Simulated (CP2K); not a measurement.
# PBE/SZV on WSe2: a test of settings, part 2 of 2

Aim: start from a run with usual settings and see what each changed setting does to the results.

CP2K 2026.2. Earlier steps stand in the parts before.

## (6) Change: ELECTRONIC_TEMPERATURE = 3000

The input, run.inp:

```
&GLOBAL
 PROJECT run
 RUN_TYPE ENERGY_FORCE
 PRINT_LEVEL LOW
&END GLOBAL
&FORCE_EVAL
 METHOD QS
 STRESS_TENSOR ANALYTICAL
 &DFT
  BASIS_SET_FILE_NAME BASIS_MOLOPT
  POTENTIAL_FILE_NAME GTH_POTENTIALS
  &QS
   EXTRAPOLATION USE_GUESS
  &END QS
  &MGRID
   CUTOFF 350
   REL_CUTOFF 50
  &END MGRID
  &XC
   &XC_FUNCTIONAL PBE
   &END XC_FUNCTIONAL
  &END XC
  &KPOINTS
   SCHEME MONKHORST-PACK 5 5 5
   SYMMETRY F
   FULL_GRID F
  &END KPOINTS
  &SCF
   ADDED_MOS 9
   EPS_SCF 1e-6
   MAX_SCF 80
   &DIAGONALIZATION
   &END DIAGONALIZATION
   &MIXING
    METHOD BROYDEN_MIXING
    ALPHA 0.3
   &END MIXING
   &SMEAR
    METHOD FERMI_DIRAC
    ELECTRONIC_TEMPERATURE [K] 3000
   &END SMEAR
   &PRINT
    &ITERATION_INFO
    &END ITERATION_INFO
   &END PRINT
  &END SCF
  &PRINT
   &BAND_STRUCTURE
    FILE_NAME bands.bs
    ADDED_MOS 6
    &KPOINT_SET
     UNITS B_VECTOR
     SPECIAL_POINT 0.00000000 0.00000000 0.00000000
     NPOINTS 0
    &END KPOINT_SET
    &KPOINT_SET
     UNITS B_VECTOR
     SPECIAL_POINT 0.50000000 0.50000000 0.50000000
     NPOINTS 0
    &END KPOINT_SET
    &KPOINT_SET
     UNITS B_VECTOR
     SPECIAL_POINT 0.81911791 0.18088209 0.50000000
     NPOINTS 0
    &END KPOINT_SET
    &KPOINT_SET
     UNITS B_VECTOR
     SPECIAL_POINT 0.50000000 -0.18088209 0.18088209
     NPOINTS 0
    &END KPOINT_SET
    &KPOINT_SET
     UNITS B_VECTOR
     SPECIAL_POINT 0.50000000 0.00000000 0.00000000
     NPOINTS 0
    &END KPOINT_SET
    &KPOINT_SET
     UNITS B_VECTOR
     SPECIAL_POINT 0.34044105 -0.34044105 0.00000000
     NPOINTS 0
    &END KPOINT_SET
    &KPOINT_SET
     UNITS B_VECTOR
     SPECIAL_POINT 0.65955895 0.00000000 0.34044105
     NPOINTS 0
    &END KPOINT_SET
    &KPOINT_SET
     UNITS B_VECTOR
     SPECIAL_POINT 0.50000000 0.00000000 0.50000000
     NPOINTS 0
    &END KPOINT_SET
    &KPOINT_SET
     UNITS B_VECTOR
     SPECIAL_POINT 0.50000000 -0.14470568 0.14470568
     NPOINTS 0
    &END KPOINT_SET
    &KPOINT_SET
     UNITS B_VECTOR
     SPECIAL_POINT 0.69147074 0.30852926 0.50000000
     NPOINTS 0
    &END KPOINT_SET
   &END BAND_STRUCTURE
  &END PRINT
 &END DFT
 &SUBSYS
  &CELL
   A 6.76868235 0.00000000 0.00000000
   B 5.97076162 3.18827013 0.00000000
   C 5.97076162 1.49428821 2.81641069
  &END CELL
  &COORD
   SCALED
   W 0.00000000 0.00000000 0.00000000
   Se 0.24625633 0.24625633 0.24625633
   Se 0.75374367 0.75374367 0.75374367
  &END COORD
  &KIND W
   BASIS_SET SZV-MOLOPT-SR-GTH
   POTENTIAL GTH-PBE
  &END KIND
  &KIND Se
   BASIS_SET SZV-MOLOPT-SR-GTH
   POTENTIAL GTH-PBE
  &END KIND
 &END SUBSYS
 &PRINT
  &STRESS_TENSOR
  &END STRESS_TENSOR
  &FORCES
  &END FORCES
 &END PRINT
&END FORCE_EVAL
```

Command:

```
$ cp2k.psmp -i run.inp
```

Output, shortened:

```text
[...]
 CP2K| version string:                                       CP2K version 2026.2
[...]
                             - Atoms:                                          3
[...]
                             - Spherical basis functions:                     18
[...]
 Number of electrons:                                                         26
[...]
     1 NoMix/Diag. 0.30E+00    0.5     1.55294742       -87.5033504670 -8.75E+01
[...]
    12 Broy./Diag. 0.30E+00    0.8     0.00000100       -86.9786778408 -7.47E-06
  *** SCF run converged in    12 steps ***
[...]
  Overlap energy of the core charge distribution:               0.00000000979533
  Self energy of the core charge distribution:               -142.21510853262618
  Core Hamiltonian energy:                                     32.46638462774562
  Hartree energy:                                              34.87325872582306
  Exchange-correlation energy:                                -12.09164007737541
  Electronic entropic energy:                                  -0.01157259480817
  Fermi energy:                                                 0.32974870908623
  Total energy:                                               -86.97867784077783
  Total energy (extrapolated to T->0):                        -86.97289154337375
[...]
 ENERGY| Total FORCE_EVAL ( QS ) energy [hartree]            -86.978671933984003
 FORCES| Atomic forces [hartree/bohr]
 FORCES|   Atom     x               y               z               |f|
 FORCES|      1 -1.13069412E-07  3.55962151E-09  3.35685372E-08   1.18000888E-07
 FORCES|      2 -2.51061541E-02 -6.28328658E-03 -3.77920788E-03   2.61549437E-02
 FORCES|      3  2.51062672E-02  6.28328302E-03  3.77917432E-03   2.61550465E-02
 FORCES| Sum     6.65544009E-12  1.83874877E-12  1.27062770E-12
 FORCES| Total atomic force                                       7.02071040E-12
 STRESS| Analytical stress tensor [bar]
 STRESS|                        x                   y                   z
 STRESS|      x        1.51930316349E+05  -8.79723606266E+01  -5.25379831464E+01
 STRESS|      y       -8.79723606266E+01   1.52259989993E+05  -1.32036480253E+01
 STRESS|      z       -5.25379831464E+01  -1.32036480253E+01   1.52271473972E+05
 STRESS| 1/3 Trace                                             1.52153926771E+05
 STRESS| Determinant                                           3.52248044114E+15
[...]
```

Run time: 11 s. Hardware: 2 threads of Arm Neoverse V2, shared host; peak memory 0.42 GiB.

Neither run has a gap; the energy moves by -48.5 meV/atom. At a high electronic temperature the free energy holds a large −TS term.

## (7) Change: CUTOFF = 1000

run.inp, as its differences from that of step 6:

```diff
@@ -15,3 +15,3 @@
   &MGRID
-   CUTOFF 350
+   CUTOFF 1000
    REL_CUTOFF 50
@@ -39,3 +39,3 @@
     METHOD FERMI_DIRAC
-    ELECTRONIC_TEMPERATURE [K] 3000
+    ELECTRONIC_TEMPERATURE [K] 232
    &END SMEAR
```

Command:

```
$ cp2k.psmp -i run.inp
```

Output, shortened:

```text
[...]
 CP2K| version string:                                       CP2K version 2026.2
[...]
                             - Atoms:                                          3
[...]
                             - Spherical basis functions:                     18
[...]
 Number of electrons:                                                         26
[...]
     1 NoMix/Diag. 0.30E+00    1.3     1.55056982       -87.5033516419 -8.75E+01
[...]
    13 Broy./Diag. 0.30E+00    1.9     0.00000065       -86.9733244969  5.06E-06
  *** SCF run converged in    13 steps ***
[...]
  Overlap energy of the core charge distribution:               0.00000000979533
  Self energy of the core charge distribution:               -142.21510853262618
  Core Hamiltonian energy:                                     32.45685289322662
  Hartree energy:                                              34.87630713126412
  Exchange-correlation energy:                                -12.09136726053373
  Electronic entropic energy:                                  -0.00000873813596
  Fermi energy:                                                 0.32806822315964
  Total energy:                                               -86.97332449691091
  Total energy (extrapolated to T->0):                        -86.97332012784292
[...]
 ENERGY| Total FORCE_EVAL ( QS ) energy [hartree]            -86.973324623266876
 FORCES| Atomic forces [hartree/bohr]
 FORCES|   Atom     x               y               z               |f|
 FORCES|      1 -2.23926999E-07 -1.49878894E-08  2.03417951E-08   2.25348012E-07
 FORCES|      2 -2.52452386E-02 -6.31809751E-03 -3.80015296E-03   2.62998401E-02
 FORCES|      3  2.52454625E-02  6.31811250E-03  3.80013262E-03   2.63000557E-02
 FORCES| Sum     2.00606892E-12  5.96201907E-13  3.30194639E-13
 FORCES| Total atomic force                                       2.11867830E-12
 STRESS| Analytical stress tensor [bar]
 STRESS|                        x                   y                   z
 STRESS|      x        1.52540394705E+05   3.09833963276E+03   1.86394191997E+03
 STRESS|      y        3.09833963276E+03   1.40935920534E+05   4.66455000541E+02
 STRESS|      z        1.86394191997E+03   4.66455000541E+02   1.40438361538E+05
 STRESS| 1/3 Trace                                             1.44638225593E+05
 STRESS| Determinant                                           3.01733739317E+15
[...]
```

Wall time 28 s (2 threads of Arm Neoverse V2, shared host); peak memory 1.5 GiB.

Neither run has a gap; the energy moves by 0.0 meV/atom.

## (8) Change: BASIS_SET = TZVP-MOLOPT-SR-GTH

run.inp, as its differences from that of step 7:

```diff
@@ -15,3 +15,3 @@
   &MGRID
-   CUTOFF 1000
+   CUTOFF 350
    REL_CUTOFF 50
@@ -116,3 +116,3 @@
   &KIND W
-   BASIS_SET SZV-MOLOPT-SR-GTH
+   BASIS_SET TZVP-MOLOPT-SR-GTH
    POTENTIAL GTH-PBE
@@ -120,3 +120,3 @@
   &KIND Se
-   BASIS_SET SZV-MOLOPT-SR-GTH
+   BASIS_SET TZVP-MOLOPT-SR-GTH
    POTENTIAL GTH-PBE
```

Command:

```
$ cp2k.psmp -i run.inp
```

Output:

```text
[... start of the log left out ...]
 * /| |                                                                        *
 *******************************************************************************

 ===== Routine Calling Stack =====

            3 read_qs_kind
            2 create_qs_kind_set
            1 CP2K

Program received signal SIGABRT: Process abort signal.

Backtrace for this error:
#0  0x5f816567f957 in ???
#1  0x5f8185f34cac in __pthread_kill_implementation
#2  0x5f8185edbfb7 in raise
#3  0x5f8185ec5d37 in abort
#4  0x5f8165d52d83 in ???
#5  0x5f8165d54297 in ???
#6  0x5f8165ca551b in ???
#7  0x5f816598c01b in ???
#8  0x5f8165994daf in ???
#9  0x5f8165a67903 in ???
#10  0x5f8165923803 in ???
#11  0x5f816572546f in ???
#12  0x5f8166006783 in ???
#13  0x5f8166009d0b in ???
#14  0x5f8165720db3 in ???
#15  0x5f816571ef13 in ???
#16  0x5f8185ec6573 in __libc_start_call_main
#17  0x5f8185ec6657 in __libc_start_main_impl
#18  0x5f816571f06f in ???
#19  0xffffffffffffffff in ???
```

It took 0.2 s on 2 threads of Arm Neoverse V2, shared host; peak memory 0.13 GiB.

The program refused the job.

## (9) What moved

What follows sums up all 2 parts.

| change | ends | gap (eV) | energy (meV/atom) | pressure (GPa) | time |
| --- | --- | --- | --- | --- | --- |
| none | converged | -0.53 | 0 | 14.5 | 11 s |
| ALPHA = 0.05 | converged | 0.00 | 0.0 | 0.0 | 17 s |
| EPS_SCF = 1e-9 | converged | 0.00 | 0.0 | 0.0 | 17 s |
| CUTOFF = 200 | converged | 0.00 | -0.1 | 0.0 | 10 s |
| ELECTRONIC_TEMPERATURE = 3000 | converged | +0.01 | -48.5 | +0.8 | 11 s |
| CUTOFF = 1000 | converged | 0.00 | 0.0 | 0.0 | 28 s |
| BASIS_SET = TZVP-MOLOPT-SR-GTH | refused | – | – | – | 0.2 s |

The first row holds values, the others changes from it. Keys are the program's: temperature in eV (tblite) or K (CP2K), cutoffs in Ry, CUTOFP in Å. Among the numerical settings, ELECTRONIC_TEMPERATURE = 3000 moves the energy most (-48.5 meV/atom). 1 of the 6 changes gave no result. The changed runs test settings; they are no properties of the crystal.
